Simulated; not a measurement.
# Equation of state of fluorine, solid alpha-F2

Theory: DFT, RPBE, plane waves (420 eV) with PAW, scalar-relativistic. (PAW data from PBE, frozen cores regenerated.)

The cell is scaled uniformly from the relaxed one, with fractional coordinates and shape fixed. Energies are extrapolated to zero smearing, pressures are those at the given smearing. Because the bonds are stretched with the cell, B₀ of this curve lies above the true bulk modulus of such a structure. Magnetic state: spin not included.

| V (Å³/atom) | E − E₀ (meV/atom) | P (GPa) |
| --- | --- | --- |
| 20.188 | 36.6 | 4.68 |
| 21.105 | 15.3 | 2.81 |
| 22.023 | 3.6 | 1.28 |
| 22.941 | 0.0 | 0.03 |
| 23.858 | 2.8 | -0.98 |
| 24.776 | 11.0 | -1.82 |
| 25.693 | 23.3 | -2.49 |

Fit a third-order Birch-Murnaghan equation.

V₀ = 22.97 Å³/atom, B₀ = 28 GPa, B₀′ = 4.1.

This functional, with no dispersion term, lets the cell expand far past the measured one.

Cost: 7 timed runs behind this (RPBE equation of state; inputs of 4 atoms) took 2.4 to 3.6 s of wall time each (median 3.3 s), on 2 threads (processor not recorded). The program was a development build.
